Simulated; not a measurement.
# ZnO: the cost of one run

Program: an electronic-structure code. Level of theory: DFT PBE+D3(BJ), scalar-relativistic, plane waves, PAW. These are calculated values, not measurements.

1 further run of the same task is left out (set aside as unsound or not needed).

### Step 1. The starting structure

It takes space group Cm (No. 8, monoclinic). The conventional cell has a = 5.665 Å, b = 3.271 Å, c = 17.500 Å, α = 90.00°, β = 90.00°, γ = 90.00°. Zn (site symmetry m) is surrounded by 3 O at 1.89 Å. O (site symmetry m) is surrounded by 3 Zn at 1.89 Å.

Structure file:

```cif
data_structure
_symmetry_space_group_name_H-M 'P 1'
_symmetry_Int_Tables_number 1
_cell_length_a 3.2707
_cell_length_b 3.2707
_cell_length_c 17.5000
_cell_angle_alpha 90.000
_cell_angle_beta 90.000
_cell_angle_gamma 120.000
_cell_volume 162.13
loop_
_atom_site_label
_atom_site_type_symbol
_atom_site_fract_x
_atom_site_fract_y
_atom_site_fract_z
_atom_site_occupancy
Zn1 Zn 0.33333 0.66667 0.25714 1
O1 O 0.66667 0.33333 0.25714 1
Zn2 Zn 0.22222 0.77778 0.45714 1
O2 O 0.55556 0.44444 0.45714 1
```

This is the geometry of the first run shown, built on a cell relaxed beforehand with the same method.

### Step 2. What is varied

Atoms count from 1 in the order of the input.

The upper layer of a bilayer is slid along a line and lifted, both layers rigid.

First coordinate, slide of the upper layer along the long diagonal of the hexagonal surface cell, from Zn3 above Zn1: 9 values from 0.00 to 5.04 Å, periodic. Second coordinate, distance between the facing planes of atoms: 6 values from 3.50 to 5.30 Å.

Nothing else is relaxed. Energies count from the two layers apart. Points are written as (first, second).

### Step 3. Grid point (5.04 Å, 3.50 Å)

A dipole layer in the vacuum cancels the field that periodic copies would set up if the slab's two faces differ.

Contents of input.yaml:

```yaml
crystal:
  lattice:
    - [3.2707358126, 0.0, 0.0]
    - [-1.6353679063, 2.8325403027, 0.0]
    - [0.0, 0.0, 17.5]
  atoms:
    - { symbol: Zn, position: [0.3333333333, 0.6666666667, 0.2571428571] }
    - { symbol: O, position: [0.6666666667, 0.3333333333, 0.2571428571] }
    - { symbol: Zn, position: [1.2222222222, -0.2222222222, 0.4571428571] }
    - { symbol: O, position: [1.5555555556, -0.5555555556, 0.4571428571] }
basis:
  ecutwfc: 420
kpoints:
  mp_grid: { grid: [9, 9, 1] }
hamiltonian:
  xc: pbe
  dispersion: d3bj
scf:
  occupations: { method: gaussian, width: 0.05 }
output:
  forces: true
  eigenvalues: true
efield:
  axis: 3
  dipole_correction: true
  ramp_width: 0.04
```

Launch:

```
> dft run input.yaml --threads 1 --pin off --max-ram 3072MiB --backend cpu --events-out ev --progress --plain --runs-dir out
```

**Question.** How long does this run take on 1 thread of Arm Neoverse V2, shared host, and how much memory does it need?

About 6.7 s, with a peak of 0.36 GiB.
